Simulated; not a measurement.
## Na3P (BiF3 type): zone-centre phonons and dielectric response

Perturbation theory with PBEsol in a PAW code on the PBEsol cell, ground state and force constants on a 6×6×6 mesh. No spin polarisation. The prototype was imposed, so other structures may be more stable.

It is cubic, Fm-3m (No. 225); a = 6.923 Å in the conventional setting, 20.74 Å³ an atom. Around Na lie 4 Na at 3.00 Å and 4 P at 3.00 Å; around Na lie 8 Na at 3.00 Å and 6 P at 3.46 Å; around P lie 14 Na at 3.00–3.46 Å.

```cif
data_structure
_symmetry_space_group_name_H-M 'Fm-3m'
_symmetry_Int_Tables_number 225
_cell_length_a 6.9235
_cell_length_b 6.9235
_cell_length_c 6.9235
_cell_angle_alpha 90.000
_cell_angle_beta 90.000
_cell_angle_gamma 90.000
_cell_volume 331.87
loop_
_atom_site_label
_atom_site_type_symbol
_atom_site_symmetry_multiplicity
_atom_site_Wyckoff_symbol
_atom_site_fract_x
_atom_site_fract_y
_atom_site_fract_z
_atom_site_occupancy
Na1 Na 8 c 0.25000 0.75000 0.75000 1
Na2 Na 4 b 0.50000 0.00000 0.00000 1
P1 P 4 a 0.00000 0.00000 0.00000 1
```

Optical modes without the longitudinal term:
```
ω (cm⁻¹)  degeneracy  IR intensity, summed over the level ((D/Å)²/amu)
     112           3                                             21.20
     188           3                                              0.00
     201           3                                              8.21
```

All optical modes at Γ are real, from 112 to 201 cm⁻¹ without the longitudinal term; this says nothing of other wave vectors. With the long-range field the highest mode reaches 238 cm⁻¹. By the program's warning the force constants, and with them frequencies and ε⁰, aren't converged on this mesh. Of the real levels 2 are infrared active, the strongest at 112 cm⁻¹.

ε∞: 8.48 in all directions. With the ions relaxed, ε⁰ is 24.7 in all directions. Born charges, averaged over directions: Na +0.86 to +1.28, P -3.00 e.

For comparison, on the r2SCAN cell the mean ε∞ is 6.58 with r2SCAN (ground state on 6×6×6; least gap 1.31 eV), 8.30 with PBE (ground state on 6×6×6; least gap 0.69 eV).

Run times: 8 timed runs behind this took 4.2 s to 2.6 min of wall time each (median 13 s), on 2 threads of Arm Neoverse N1. Of these: PBE band structure (4 atoms), 4.2 s; r2SCAN single point (4 atoms), 5.3 s; PBEsol relaxation (4 atoms), 6.5 s; PBE relaxation (4 atoms), 11 s; r2SCAN relaxation (4 atoms), 15 s; PBEsol phonon run, 74 s. Launch command: `dft run input.yaml --threads 2 --pin off --max-ram 2211MiB --backend cpu --events-out ev --progress --plain --runs-dir out`. Each time covers all that its run computed. The hosts were shared, and the program was a development build.
